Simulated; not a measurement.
TlB: convergence with k mesh

Input of the first run (k mesh 3 × 3 × 3); the others differ in this setting and in those tied to it:

Contents of input.yaml:

```yaml
crystal:
  lattice:
    - [0.0, 2.91228382, 2.91228382]
    - [2.91228382, 0.0, 2.91228382]
    - [2.91228382, 2.91228382, 0.0]
  atoms:
    - { symbol: Tl, position: [0.751848, 0.74676, 0.762995] }
    - { symbol: B, position: [-0.004936, 0.007198, -0.006956] }
hamiltonian:
  xc: pbe
  pseudopotentials: { kind: nc }
kpoints:
  mp_grid: { grid: [3, 3, 3] }
scf:
  occupations: { method: methfessel_paxton, width: 0.1 }
output:
  forces: true
  stress: true
  eigenvalues: true
```

Potentials or basis: NC.

The run is started by

```console
$ dft run input.yaml --threads 2 --pin off --max-ram 5632MiB --backend cpu --events-out ev --progress --plain --runs-dir out
```

The cell isn't the ideal one: atoms moved at random, drawn with an rms of 0.05 Å.

The cell was built by a generator and needn't be a form met in nature.

Hardware: 2 threads of Arm Neoverse V2, with other jobs on the host.

**Question.** The values tried are 3 × 3 × 3, 4 × 4 × 4, 5 × 5 × 5, 6 × 6 × 6, 7 × 7 × 7, 9 × 9 × 9, 11 × 11 × 11, 13 × 13 × 13, loosest first. From which on does the energy stay within 1 meV/atom of the tightest run that finished?

**Answer.** From 11 × 11 × 11 on.

| k mesh | energy less the tightest run, at zero smearing (meV/atom) | pressure (GPa) | largest force (eV/Å) | SCF cycles | CPU time (s) | peak memory (GiB) |
| --- | --- | --- | --- | --- | --- | --- |
| 3 × 3 × 3 | -40.91 | -7.45 | 0.110 | 8 | 4.7 | 0.3 |
| 4 × 4 × 4 | -72.00 | -6.26 | 0.050 | 8 | 7.9 | 0.32 |
| 5 × 5 × 5 | -1.53 | -5.67 | 0.056 | 9 | 16 | 0.37 |
| 6 × 6 × 6 | 6.82 | -5.45 | 0.159 | 8 | 31 | 0.45 |
| 7 × 7 × 7 | 7.81 | -6.34 | 0.030 | 8 | 37 | 0.53 |
| 9 × 9 × 9 | -1.70 | -6.16 | 0.138 | 8 | 100 | 0.85 |
| 11 × 11 × 11 | 0.09 | -6.01 | 0.117 | 8 | 190 | 1.3 |
| 13 × 13 × 13 | 0.00 | -6.16 | 0.088 | 8 | 320 | 2 |

Not settled before the last step: the pressure (to 0.1 GPa), the largest force (to 0.005 eV/Å). Meshes of other sizes hit other points, so gaps and Fermi surfaces needn't settle smoothly. The tightest run that finished is the yardstick and may itself not be fully converged.

Spin-orbit coupling is left out, which matters for the levels of Tl.
